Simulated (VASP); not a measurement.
**A VASP 6.6.1 single-point calculation on BaF2**

INCAR

```
LWAVE = .FALSE.
LCHARG = .FALSE.
NBANDS = 19
NSW = 0
ISIF = 2
PREC = Accurate
ENCUT = 520
GGA = PE
EDIFF = 1E-7
LASPH = .TRUE.
SIGMA = 0.05
IBRION = -1
ISMEAR = 1
NELM = 72
LREAL = .FALSE.
```

KPOINTS

```
KPOINTS created by Atomic Simulation Environment
0
Gamma
8 8 8
0 0 0
```

POSCAR

```
Ba F
 1.0000000000000000
     0.0000000000000000    3.0971637718000000    3.0971637718000000
     3.0661921341000000    0.0000000000000000    3.0971637718000000
     3.0661921341000000    3.0971637718000000    0.0000000000000000
 Ba  F
   1   2
Cartesian
  0.0000000000000000  0.0000000000000000  0.0000000000000000
  1.5330960670499998  1.5485818859000002  1.5485818859000005
  4.5992882011499994  4.6457456577000009  4.6457456577000009
```

The recommended PBE PAW datasets give the neutral cell 24 valence electrons.

Command

```
mpirun -np 1 vasp_std
```

Q: How does this run end, and what does it give?

A: It converged. Results: gap between bands v and c on the k mesh 6.81 eV; least direct gap on the k mesh 6.88 eV; pressure 3.2 GPa. Band v is the last that the valence electrons fill when counted band by band, and c is the next.

OSZICAR

```
N       E                     dE             d eps       ncg     rms          rms(c)
DAV:   1     0.147445040896E+03    0.14745E+03   -0.13080E+04  2242   0.118E+03
DAV:   2    -0.115195414201E+02   -0.15896E+03   -0.15255E+03  2762   0.265E+02
DAV:   3    -0.187361352049E+02   -0.72166E+01   -0.71902E+01  2808   0.572E+01
DAV:   4    -0.188527390097E+02   -0.11660E+00   -0.11646E+00  2738   0.687E+00
DAV:   5    -0.188558356450E+02   -0.30966E-02   -0.30965E-02  2630   0.882E-01    0.863E+00
DAV:   6    -0.170707407367E+02    0.17851E+01   -0.74899E+00  2362   0.214E+01    0.429E+00
DAV:   7    -0.170664705787E+02    0.42702E-02   -0.28917E-01  2504   0.407E+00    0.224E+00
DAV:   8    -0.170843900577E+02   -0.17919E-01   -0.62845E-02  2300   0.264E+00    0.314E-01
DAV:   9    -0.170903541078E+02   -0.59641E-02   -0.11988E-02  2474   0.766E-01    0.137E-01
DAV:  10    -0.170933021524E+02   -0.29480E-02   -0.32482E-03  2361   0.375E-01    0.408E-02
DAV:  11    -0.170932921172E+02    0.10035E-04   -0.23540E-04  2612   0.120E-01    0.231E-02
DAV:  12    -0.170933092211E+02   -0.17104E-04   -0.60942E-05  2332   0.539E-02    0.316E-03
DAV:  13    -0.170933097028E+02   -0.48170E-06   -0.75494E-07  2557   0.702E-03    0.156E-03
DAV:  14    -0.170933102740E+02   -0.57124E-06   -0.26129E-07  2384   0.384E-03    0.297E-04
DAV:  15    -0.170933103061E+02   -0.32075E-07   -0.17567E-08  2109   0.974E-04
   1 F= -.17093310E+02 E0= -.17093906E+02  d E =0.178818E-02
```

Standard output (part)

```
POSCAR found type information on POSCAR BaF
 POSCAR found :  2 types and       3 ions
 LDA part: xc-table for (Slater+PW92), standard interpolation
 POSCAR, INCAR and KPOINTS ok, starting setup
 WAVECAR not read
 entering main loop
```

On sound settings PBE gives a gap of 6.81 eV on its mesh and a pressure of 3.2 GPa for the intended cell.

Time and hardware: the VASP run behind this (3 atoms in its input) took 47 s of wall time on one MPI rank of Intel Xeon Platinum 8488C. The host was shared, so the time is rough.
